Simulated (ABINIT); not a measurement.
## CuO: single point with PBEsol

Crystal: CuO.

```
CELL_PARAMETERS angstrom
3.17953 0.00000 0.00000
-1.58977 2.75356 0.00000
0.00000 0.00000 4.43149
ATOMIC_POSITIONS crystal
Cu 0.00000 0.00000 0.00000
Cu 0.00000 0.00000 0.50000
O 0.33333 0.66667 0.25000
O 0.66667 0.33333 0.75000
```

Measurements of this composition are mostly on another form, of space group No. 15.

```
Program             : ABINIT 10.8.3 (patched build)
Task                : single point
Functional          : PBEsol
Potentials or basis : unnamed-code PAW PBE default generated set, frozen core
Cutoff              : 435 eV
k mesh              : 8 × 8 × 4
Occupations         : fermi-dirac, width 0.05 eV
Spin                : no spin polarisation
```

| Property | Result |
| --- | --- |
| Pressure | -3.2 GPa |
| Band gap on the k mesh | none (metal or under the smearing width) |

Stress tensor (GPa, compression positive):
```
-18.39   0.00   0.00
  0.00 -18.39   0.00
  0.00   0.00  27.15
```

Levels at points of the mesh, in eV from the Fermi level:
```
           k point  band 23  band 24  band 25  band 26  band 27  band 28
(0.00, 0.00, 0.00)    -1.45    -0.12     0.59     0.59     1.29     4.87
(0.50, 0.00, 0.00)    -1.47    -1.23     0.35     0.48     6.47     6.67
(0.00, 0.00, 0.50)    -0.16    -0.16    -0.16    -0.16     4.07     4.07
(0.50, 0.00, 0.50)    -0.56    -0.56    -0.56    -0.56     5.77     5.77
```

Wall time 67 s on 1 thread of Intel(R) Xeon(R) 6975P-C (Granite Rapids) (shared host), peak memory 0.25 GiB.

Caveat: the atomic spheres overlap; the PAW data sets were made with another functional, which shifts forces and pressure a little; the run has no spin polarisation; semilocal functionals often make such compounds metallic where correlation or magnetic order opens a gap, which also shifts bond lengths. With open d or f shells a metallic result of PBEsol can be an artefact of self-interaction; +U or a hybrid may open a gap.
